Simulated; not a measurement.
Computed with an electronic-structure code, DFT PBE, scalar-relativistic, plane waves, PAW. Cutoff 420 eV, Γ-centred meshes of about 0.25 Å⁻¹ or finer for metals and 0.3 Å⁻¹ for insulators (2π included), Gaussian smearing. No spin polarisation.

All energies are static (0 K, no zero-point motion).

Compare these two cells of Zr2Ta3O2, each relaxed at this level.

A.

```
Zr Ta O
1.0
    -1.74165    1.74165    9.71241
     1.74165   -1.74165    9.71241
     1.74165    1.74165   -9.71241
Zr Ta O
2 3 2
Direct
  0.81355 0.81355 0.00000
  0.18645 0.18645 0.00000
  0.57310 0.57310 0.00000
  0.42690 0.42690 0.00000
  0.00000 0.00000 0.00000
  0.75000 0.25000 0.50000
  0.25000 0.75000 0.50000
```

B.

```
Zr Ta O
1.0
     3.07579    0.00000    0.00000
    -1.53790    2.66371    0.00000
     0.00000    0.00000   13.21120
Zr Ta O
2 3 2
Direct
  0.66667 0.33333 0.40345
  0.33333 0.66667 0.59655
  0.33333 0.66667 0.18366
  0.66667 0.33333 0.81634
  0.00000 0.00000 0.00000
  0.00000 0.00000 0.28939
  0.00000 0.00000 0.71061
```

**Question.** Which is lower in energy, and by how much?

**Answer.** A is lower, by 133 meV/atom. A has space group I4/mmm (No. 139), 16.8 Å³/atom and no gap on its mesh; B has space group P-3m1 (No. 164), 15.5 Å³/atom and no gap. Counting Ta or Zr atoms around O (for each partner element, those within 1.25 times its shortest distance or 1.15 times the sum of covalent radii, where it is the nearest in units of that sum or under 1.3), A has O 4 and B has O 6. The lower one is the more open, so pressure narrows the difference. Both come from trial cells of a structure search, whose lowest cell (I4/mmm, 15.0 Å³/atom) lies 216 meV/atom below the lower of the two.

These runs have no spin–orbit coupling, which can matter for Ta. In I4/mmm, P-3m1 an odd number of electrons in the primitive cell allows no gap without spin; a larger cell or a magnetic state could open one. Trial moments fell under 0.15 μB along the way in I4/mmm and P-3m1; another start might hold them. Cells relaxed within their symmetry can be saddle points. Some structure types and database cells were kept out of the candidates from the start, so a known form may be missing.

Wall-clock times with 7 atoms in the input, where recorded: PBE single point (4 runs), 18 to 85 s each; PBE cell relaxation (3 runs), 2.3 to 8.5 min each. They ran on one thread of Intel Xeon at 2.7 GHz. Launch command: `dft run input.yaml --threads 1 --pin off --max-ram 2560MiB --backend cpu --events-out ev --progress --plain --runs-dir out`. Each time covers all that its run computed. The hosts were shared, so the times are rough. The program was a development build.
